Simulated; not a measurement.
An input:

```yaml
crystal:
  lattice:
    - [0.0, 2.514509054, 2.514509054]
    - [2.514509054, 0.0, 2.514509054]
    - [2.514509054, 2.514509054, 0.0]
  atoms:
    - { symbol: Fe, position: [0.125, 0.125, 0.125], spin: 2.5 }
    - { symbol: Fe, position: [0.875, 0.875, 0.875], spin: 2.5 }
hamiltonian:
  xc: blyp
  pseudopotentials:
    kind: paw
    paw:
      Fe: "pseudopotentials/Fe.paw"
basis:
  ecutwfc: 420
  fft_grid_basis: typed
kpoints:
  mp_grid: { grid: [11, 11, 11], shift: [0, 0, 0] }
magnetization:
  spin_polarized: true
scf:
  occupations: { method: fermi_dirac, width: 0.05 }
relax:
  max_steps: 60
  f_tol: 0.01
  cell: {}
```

Terminal output

```
Engine: dft, aarch64-unknown-linux-gnu
Pseudopotentials: kind: paw
Pseudopotential: Fe, paw, valence charge 16, recommended cutoff 420 eV (normal) 
Functional definition: BLYP
  parameter beta = 0.0042
  parameter a = 0.04918
  parameter b = 0.132
  parameter c = 0.2533
  parameter d = 0.349
  exchange = b88_x(beta = beta)
  correlation = lyp_c(a = a, b = b, c = c, d = d)
Crystal: 2 atoms, lattice volume = 31.797 Å³
Basis set: ecut = 420 eV, 609 PW (Γ), exchange–correlation on 48×48×48 points (8 copies of the dense FFT grid, shifted against one another)
Bands: 23, of which v1, the nominal top of the filled ones, is band 16 counted from 1 (15 counted from 0)
Symmetry: 48 space group operations
Space group: Fd-3m (ITA 227), of the structure as read, at distance tolerance 3.2e-5 Å
Magnetic group: BNS 227.128 (UNI 1630), of the structure as read, at distance tolerance 3.2e-5 Å
k-points: 56 of 1331
Non-local potential: Fe, projectors of the file, l = 0: 3, l = 1: 2, l = 2: 3, l = 3: 1
PAW form: soft (Blöchl's): semilocal exchange-correlation on the pseudo side does not see the compensation charge
PAW frozen core: Fe, regenerated for the run's functional, and the local potential with it (the file was generated under x = pbe(κ = 0.804, μ = 0.2195149727645171), c = pbe(β = 0.06672455060314922))
PAW one-centre angular grid: Fe, 590 points (default); XC on 64 Gauss nodes
Initial density: superposition of atomic densities (chi_scale 0.1, normalization cell)
Starting moments: Σ|m| = 5 μB on 2 of 2 sites
Initial wavefunctions: pseudopotential atomic-orbital guess
Functional: x = b88, c = lyp
iter 1 solved again at ethr=1.29e-3 eV; its pass at ethr=3.10e-3 eV (dr2=4.14e-1 eV) is discarded
SCF iter   1: F=—  HF=-8970.761360 eV  |F-HF|=—  |Δ(HF+E_count)|=         —  Δρ=4.71e-2 (↑4.71e-2 ↓3.67e-2)  dr2=4.19e-1  dr2_m=3.39e-1  M=3.876 μB ∫|m|=3.934 μB  β_m=0.30  ethr=1.29e-3  ⟨swp⟩=1.0  Hψ=13339  notcnv=0
Mixer restart at iter 1: flushing history
...
SCF iter   6: F=—  HF=-8974.472982 eV  |F-HF|=—  |Δ(HF+E_count)|=   1.01e-7  Δρ=7.53e-7 (↑6.81e-7 ↓7.53e-7)  dr2=5.33e-10  dr2_m=4.09e-13  M=-0.000 μB ∫|m|=0.000 μB  β_m=0.93  ethr=5.62e-11  ⟨swp⟩=2.0  Hψ=4240  notcnv=0
SCF iter   7: F=—  HF=-8974.472982 eV  |F-HF|=—  |Δ(HF+E_count)|=   2.33e-9  Δρ=1.17e-7 (↑1.17e-7 ↓1.07e-7)  dr2=9.74e-12  dr2_m=8.81e-15  M=-0.000 μB ∫|m|=0.000 μB  β_m=0.97  ethr=1.66e-12  ⟨swp⟩=2.0  Hψ=4433  notcnv=0
SCF iter   8: F=-8974.472982 eV  HF=-8974.472982 eV  |F-HF|=1.46e-11  |Δ(HF+E_count)|=  2.00e-11  Δρ=1.11e-7 (↑1.11e-7 ↓1.07e-7)  dr2=1.19e-11  dr2_m=1.06e-15  M=-0.000 μB ∫|m|=0.000 μB  ethr=1.00e-12  ⟨swp⟩=3.7  Hψ=9640  notcnv=0
the starting moments were not kept: the SCF closed with an absolute magnetisation of 1.3e-7 μB, where they sum to 5 μB in size (2 sites). That is at most 0.1 of that sum. Measured as dr2_m measures the in/out step, that magnetisation stands 1.5e-14 eV from none, at or under the dr2_threshold of 2.0e-11 eV: it is no larger than a step whose dr2_m would equal this threshold.
SCF 5 converged in 8 iterations: F = -8974.472982 eV  dr2 = 1.19e-11
relax step   5: F+E_penalty+E_count = -8974.47298219 eV  Δ(F+E_penalty+E_count) = +7.623e-4 eV  max|allowed force component| = 1.203e-16 eV/Å  Δτ_max = 0.0000 Å  P = -0.026 GPa  Ω = 30.155 Å³  stress off target by 2.63e-2 GPa  SCF on the basis re-selected at this cell (its energy is not comparable with the rows above)  (8 SCF iters)
basis re-selected at this cell: Δ(F+E_penalty+E_count) = +7.623e-4 eV, ΔP = -0.022 GPa vs the last step (what re-selecting the basis moved, of the pressure what is left beyond the Pulay correction that the steps carried, after the strain that the cell walked since its last selection, with what the two solves' SCF thresholds leave and, on support functions, any second-order correction that the steps lacked; it is no measure of the basis error at this ecutwfc). This SCF's stress stands 2.63e-2 GPa from its target on what of the cell is left free (relax.cell.stress_tol is 5.00e-2 GPa) and its largest allowed force component is 1.20e-16 eV/Å (relax.f_tol is 1.00e-2 eV/Å): within both
SCF converged after 8 iterations
Magnetization: -0.0000 μB (16.0000 up, 16.0000 down)
Absolute magnetization: 0.0000 μB (∫|ρ↑−ρ↓|, with the PAW one-centre terms)
Spin contamination: 0.0000 ħ² per cell (⟨S²⟩ above its minimum at these occupations)
Per-site moments (μB) at R_I (Å): [(-6.10438222566413e-8, 0.8825365716594223), (-6.104382238051117e-8, 0.8825365716594223)]
Free energy (F): -8974.472982 eV
Harris-Foulkes:  -8974.472982 eV  (|F-HF|=1.46e-11)
Internal energy: -8974.450159 eV  (E = F + TS)
E sigma→0 (E₀):  -8974.461570 eV
Entropy (-TS):   -0.022823 eV (-11.412 meV/atom)
Fermi energy:    13.288540 eV
--- Per-component energies (eV) ---
  E_band       = -588.879219
  E_kinetic    = 711.956101
  E_local      = -5390.421214  (includes V_loc(G=0)·N_el)
  E_nonlocal   = 430.198471
  E_hartree    = 2278.792023
  E_xc         = -232.354655
  E_vxc        = -298.211113  (∫ρ·V_xc dr)
  E_paw        = -2753.676450  (= ΣΔE_a)
  E_vpaw       = -599.986887  (= ΣTr[D̂ρ^β])
  E_aug_tail   = 0.001708  (compensation charges beyond the density's cutoff)
  E_ewald      = -4018.966041
  E_core_change = 0.019898  (= ΣΔE_core)
  E_smearing   = -0.022823  (= −TS)
  E_closure    = 0.000000  (closes the sum)
  Σ components = -8974.472982   (vs F -8974.472982, Δ=0.00e0)
--- Forces (eV/Å), atoms counted from 1 ---
  atom   1  Fe    -0.00000000    -0.00000000     0.00000000
  atom   2  Fe     0.00000000     0.00000000    -0.00000000
  max |Σ_I F_I| component: 7.40e-17 eV/Å
--- Stress (GPa, compression-positive) ---
       -0.026316       0.000000       0.000000
        0.000000      -0.026316       0.000000
        0.000000       0.000000      -0.026316
  P = ⅓ Tr σ = -0.0263 GPa (-0.263 kbar)
--- Relaxed structure (4 steps of the walk, 4 accepted, 1 SCFs on fresh bases) ---
  F+E_penalty+E_count = -8974.47298219 eV   max|allowed force component| = 1.203e-16 eV/Å   (the final SCF, on the basis selected at the relaxed cell)
  cell:  # Å, volume = 30.1554 Å³
    - [-5.095372030284104e-34, 2.470461707720034, 2.470461707720034]
    - [2.470461707720034, -1.8470723621858002e-33, 2.470461707720034]
    - [2.470461707720034, 2.470461707720034, 4.203681927138862e-34]
  atoms:
    - { symbol: Fe, position: [0.125, 0.125, 0.125] }
    - { symbol: Fe, position: [0.8749999999999999, 0.8749999999999999, 0.8749999999999999] }
```

Run time: the BLYP relaxation behind this (2 atoms in its input) needed 16 s on 2 threads (processor not recorded). The program was a development build.
